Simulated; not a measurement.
Crystal: BaCu.

```
Ba Cu
1.0
     0.00000    2.98757    2.98757
     2.98757    0.00000    2.98757
     2.98757    2.98757    0.00000
Ba Cu
1 1
Direct
  0.00000 0.00000 0.00000
  0.50000 0.50000 0.50000
```

The cell was built by a generator and needn't be a form met in nature.

Base run:

```yaml
Program: an electronic-structure code
Functional: BLYP
Potentials_or_basis: built-in PAW
Cutoff: 420 eV
Density_cutoff: 1680 eV
k_mesh: 8 × 8 × 8
Occupations: fermi-dirac, width 0.05 eV
Spin: no spin polarisation
```

Its results: band gap on the k mesh none (metal or under the smearing width); pressure 14.0 GPa.

Q: The run is repeated on the same cell with these changes: functional from BLYP to revPBE. What comes out?

A: Band gap on the k mesh none (metal or under the smearing width); pressure 12.2 GPa.

Caveats: the potentials were made for another functional, which shifts forces and pressure; the PAW data sets come from PBE, with cores solved anew for the run's functional, which leaves a small shift of forces and pressure.

Not every run made on this cell is shown here.

Wall times with 2 atoms in the input: BLYP band structure, 3.8 s on 2 threads of Arm Neoverse V2; revPBE band structure, 3.8 s on 2 threads of Arm Neoverse V1. The times give a sense of scale, and aren't a controlled comparison. The hosts were shared, so the times are rough. The program was a development build.
